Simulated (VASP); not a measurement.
# MoTe₂: deformation potentials

MoTe₂, P6_3/mmc (no. 194), 6 atoms in the cell. PBE, strained cells; PAW potentials Te, Mo_sv (PBE set).

Relative volume step: 0.01.

## Input

INCAR.step1:
```
SYSTEM = Te2Mo
PREC = Accurate
ENCUT = 370
EDIFF = 1E-7
ISMEAR = 0
SIGMA = 0.05
ALGO = Normal
LREAL = .FALSE.
LASPH = .TRUE.
NELM = 100
LWAVE = .FALSE.
LCHARG = .FALSE.
IBRION = 2
NSW = 30
ISIF = 3
EDIFFG = -0.005
KPAR = 4
```

INCAR.step2, as INCAR.step1 but for:
```
- ENCUT = 370
- EDIFF = 1E-7
- NSW = 30
- ISIF = 3
+ ENCUT = 400
+ EDIFF = 1E-6
+ NSW = 15
```

KPOINTS.step1:
```
k-points
0
Gamma
  7 7 2
```

KPOINTS.step2:
```
Automatic mesh
0
Gamma
  11 11 3
  0 0 0
```

POSCAR.step1:
```
Te2Mo
1.0
    3.5182000000      0.0000000000      0.0000000000
   -1.7591000000      3.0468505800      0.0000000000
    0.0000000000      0.0000000000     13.9736000000
Te Mo
4 2
Direct
    0.6666666700      0.3333333300      0.3790000000
    0.3333333300      0.6666666700      0.8790000000
    0.6666666700      0.3333333300      0.1210000000
    0.3333333300      0.6666666700      0.6210000000
    0.6666666700      0.3333333300      0.7500000000
    0.3333333300      0.6666666700      0.2500000000
```

POSCAR.step2:
```
Te2Mo
1.0
    3.5504684211      0.0000000000      0.0000000000
   -1.7752342106      3.0747958525      0.0000000000
    0.0000000000      0.0000000000     14.7601991816
Te Mo
4 2
Direct
    0.6666666700      0.3333333300      0.3726492590
    0.3333333300      0.6666666700      0.8726492590
    0.6666666700      0.3333333300      0.1273507410
    0.3333333300      0.6666666700      0.6273507410
    0.6666666700      0.3333333300      0.7500000000
    0.3333333300      0.6666666700      0.2500000000
```

POSCAR.step3:
```
Te2Mo
1.0
    3.5622640839      0.0000000000      0.0000000000
   -1.7811320420      3.0850111962      0.0000000000
    0.0000000000      0.0000000000     14.8092367484
Te Mo
4 2
Direct
    0.6666666700      0.3333333300      0.3726492590
    0.3333333300      0.6666666700      0.8726492590
    0.6666666700      0.3333333300      0.1273507410
    0.3333333300      0.6666666700      0.6273507410
    0.6666666700      0.3333333300      0.7500000000
    0.3333333300      0.6666666700      0.2500000000
```

POSCAR.step4:
```
Te2Mo
1.0
    3.5385938561      0.0000000000      0.0000000000
   -1.7692969280      3.0645121776      0.0000000000
    0.0000000000      0.0000000000     14.7108335982
Te Mo
4 2
Direct
    0.6666666700      0.3333333300      0.3726492590
    0.3333333300      0.6666666700      0.8726492590
    0.6666666700      0.3333333300      0.1273507410
    0.3333333300      0.6666666700      0.6273507410
    0.6666666700      0.3333333300      0.7500000000
    0.3333333300      0.6666666700      0.2500000000
```

Commands (each step's output is kept before the next begins):
```
cat potpaw_PBE.64/Te/POTCAR potpaw_PBE.64/Mo_sv/POTCAR > POTCAR
cp INCAR.step1 INCAR
cp KPOINTS.step1 KPOINTS
cp POSCAR.step1 POSCAR
mpirun -np 4 vasp_std > vasp.out
rm WAVECAR CHG
cp INCAR.step2 INCAR
cp KPOINTS.step2 KPOINTS
cp POSCAR.step2 POSCAR
mpirun -np 4 vasp_std > vasp.out
rm WAVECAR CHG
cp POSCAR.step3 POSCAR
mpirun -np 4 vasp_std > vasp.out
rm WAVECAR CHG
cp POSCAR.step4 POSCAR
mpirun -np 4 vasp_std > vasp.out
```

## Result

- Gap against ln V (eV): 1.85
- Direct gap at Γ against ln V (eV): -4.52
- Gap under pressure, all axes scaled alike (meV/GPa): -53.7
- Gap on the mesh run (eV): 0.961
- Modulus for equal scaling of all axes (GPa): 34

VASP 6.6.1 took 195 s on 4 cores (Intel Xeon 6975P-C (Granite Rapids)), a shared host.
